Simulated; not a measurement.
An input:

```yaml
crystal:
  lattice:
    - [0.0, 2.6353481315, 2.6353481315]
    - [2.6353481315, 0.0, 2.6353481315]
    - [2.6353481315, 2.6353481315, 0.0]
  atoms:
    - { symbol: Ca, position: [0.0, 0.0, 0.0] }
hamiltonian:
  xc: lda
  pseudopotentials:
    kind: paw
    paw:
      Ca: "pseudopotentials/Ca.paw"
basis:
  ecutwfc: 420
  fft_grid_basis: typed
kpoints:
  mp_grid: { grid: [17, 17, 17], shift: [0, 0, 0] }
magnetization:
  spin_polarized: false
scf:
  occupations: { method: fermi_dirac, width: 0.1 }
output:
  stress: true
```

Output

```
Warning: the record states the generating functional pbe (its physics header spells it `PBE`), which answers neither for hamiltonian.xc's functional nor for the lda family's — results may be inconsistent (PPs are generated against a specific XC)
Engine: dft, x86_64-unknown-linux-gnu
Pseudopotentials: kind: paw
Pseudopotential: Ca, paw, valence charge 10, recommended cutoff 420 eV (normal) 
Functional definition: SPW92
  exchange = slater_x
  correlation = pw_c
Crystal: 1 atoms, lattice volume = 36.605 Å³
Basis set: ecut = 420 eV, 725 PW (Γ)
Bands: 9, of which v1, the nominal top of the filled ones, is band 5 counted from 1 (4 counted from 0)
Symmetry: 48 space group operations
Space group: Fm-3m (ITA 225), of the structure as read, at distance tolerance 3.3e-5 Å
k-points: 165 of 4913
Non-local potential: Ca, projectors of the file, l = 0: 3, l = 1: 2, l = 2: 2
PAW form: soft (Blöchl's): semilocal exchange-correlation on the pseudo side does not see the compensation charge
PAW frozen core: Ca, regenerated for the run's functional, and the local potential with it (the file was generated under x = pbe(κ = 0.804, μ = 0.2195149727645171), c = pbe(β = 0.06672455060314922))
PAW one-centre angular grid: Ca, 110 points (default); XC on 64 Gauss nodes
Initial density: superposition of atomic densities (neutral atoms: chi_scale 0, normalization atom), corrected by the library's trained network
Initial wavefunctions: pseudopotential atomic-orbital guess
Functional: x = slater, c = lda
SCF iter   1: F=—  HF=-1772.621639 eV  |F-HF|=—  |Δ(HF+E_count)|=         —  Δρ=3.94e-3  dr2=2.74e-3  ethr=1.77e-3  ⟨swp⟩=5.9  Hψ=12150  notcnv=0
SCF iter   2: F=—  HF=-1772.621331 eV  |F-HF|=—  |Δ(HF+E_count)|=   3.08e-4  Δρ=2.18e-3  dr2=8.57e-4  ethr=2.74e-5  ⟨swp⟩=1.7  Hψ=3212  notcnv=0
SCF iter   3: F=—  HF=-1772.621413 eV  |F-HF|=—  |Δ(HF+E_count)|=   8.19e-5  Δρ=2.40e-4  dr2=1.87e-5  ethr=8.57e-6  ⟨swp⟩=1.2  Hψ=1522  notcnv=0
SCF iter   4: F=—  HF=-1772.621411 eV  |F-HF|=—  |Δ(HF+E_count)|=   1.83e-6  Δρ=4.19e-5  dr2=1.83e-7  ethr=1.87e-7  ⟨swp⟩=2.2  Hψ=2358  notcnv=0
iter 5 did not close the SCF: its close was put off for the readings that it lacked (scf_convergence_deferred on its scf_iter line)
SCF iter   5: F=-1772.621411 eV  HF=-1772.621411 eV  |F-HF|=1.00e-9  |Δ(HF+E_count)|=   1.34e-7  Δρ=4.30e-6  dr2=5.39e-9  ethr=1.83e-9  ⟨swp⟩=2.8  Hψ=2475  notcnv=0
SCF iter   6: F=-1772.621411 eV  HF=-1772.621411 eV  |F-HF|=2.27e-13  |Δ(HF+E_count)|=  2.42e-10  Δρ=2.50e-7  dr2=1.15e-11  ethr=5.39e-11  ⟨swp⟩=1.9  Hψ=4701  notcnv=0
SCF 1 converged in 6 iterations: F = -1772.621411 eV  dr2 = 1.15e-11
SCF converged after 6 iterations
Free energy (F): -1772.621411 eV
Harris-Foulkes:  -1772.621411 eV  (|F-HF|=2.27e-13)
Internal energy: -1772.582379 eV  (E = F + TS)
E sigma→0 (E₀):  -1772.601895 eV
Entropy (-TS):   -0.039032 eV (-39.032 meV/atom)
Fermi energy:    5.786187 eV
--- Per-component energies (eV) ---
  E_band       = -162.884523
  E_kinetic    = 276.444267
  E_local      = -807.793404  (includes V_loc(G=0)·N_el)
  E_nonlocal   = 67.342542
  E_hartree    = 267.911716
  E_xc         = -134.239531
  E_vxc        = -168.719095  (∫ρ·V_xc dr)
  E_paw        = -816.234477  (= ΣΔE_a)
  E_vpaw       = -65.982189  (= ΣTr[D̂ρ^β])
  E_aug_tail   = -0.000005  (compensation charges beyond the density's cutoff)
  E_ewald      = -626.296652
  E_core_change = 0.283166  (= ΣΔE_core)
  E_smearing   = -0.039032  (= −TS)
  E_closure    = 0.000000  (closes the sum)
  Σ components = -1772.621411   (vs F -1772.621411, Δ=0.00e0)
--- Stress (GPa, compression-positive) ---
        0.831459      -0.000000      -0.000000
       -0.000000       0.831459       0.000000
       -0.000000       0.000000       0.831459
  P = ⅓ Tr σ = 0.8315 GPa (8.315 kbar)
```

Cost: the run behind this took 4.5 s of wall time on one thread (processor not recorded). The program was a development build.
